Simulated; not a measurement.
Level of theory: DFT PBE, scalar-relativistic, plane waves, PAW. The final run on the 12-atom cell used 420 eV, a Γ-centred 6×6×4 mesh, 0.02 eV smearing and no spin polarisation.

Formation energies are uncorrected and count from the elements' standard states at the same level.

Q: Give a relaxed trial structure of an orthorhombic semiconductor that holds Ga and 2 more elements, with a gap near 1.7 eV, a formation energy near −0.56 eV/atom and a density near 2.87 g/cm³, in a cell of 12 atoms.

A: Al2GaP3, space group Cmc2_1 (No. 36). Around Al lie 4 P at 2.38–2.39 Å; Ga has 4 P at 2.38–2.39 Å; P on a site of symmetry 1 is surrounded by 3 Al at 2.38–2.39 Å and 1 Ga at 2.39 Å; around P on a site of symmetry m lie 2 Al at 2.38 Å and 2 Ga at 2.38–2.39 Å.

```
CELL_PARAMETERS angstrom
5.82976 -3.36468 0.00000
5.82976 3.36468 0.00000
0.00000 0.00000 6.38892
ATOMIC_POSITIONS crystal
Al 0.49970 0.16665 0.50012
Al 0.83335 0.50030 0.50012
Al 0.50030 0.83335 0.00012
Al 0.16665 0.49970 0.00012
Ga 0.16651 0.83349 0.49889
Ga 0.83349 0.16651 0.99889
P 0.50016 0.83340 0.62586
P 0.16660 0.49984 0.62586
P 0.83280 0.16720 0.62415
P 0.49984 0.16660 0.12586
P 0.83340 0.50016 0.12586
P 0.16720 0.83280 0.12415
```

The volume per atom is 20.89 Å³ and the density is 2.87 g/cm³. The formation energy is −0.558 eV/atom and the gap on the 6×6×4 mesh of the 12-atom cell is 1.71 eV.

The cell was found from a proposed guess, not taken from experiment. The answer needn't be unique; the calculation gave this one.

Kohn–Sham gaps at this level usually fall short of measured ones. The reference form of P is held partly by dispersion forces, which this level lacks. A structure relaxed within its symmetry needn't be a true minimum.

Of two of the runs behind this (PBE cell relaxation; inputs of 12 atoms), the shorter needed 12 s of wall time and the longer 67 s, on 1 to 4 threads of AMD EPYC 9R45 (Zen 5) or Intel Xeon at 2.3 GHz. Launch command of the longer: `dft run input.yaml --threads 4 --pin off --max-ram 9216MiB --backend cpu --events-out ev --progress --plain --runs-dir out`. The hosts were shared with other jobs. The program was a development build.
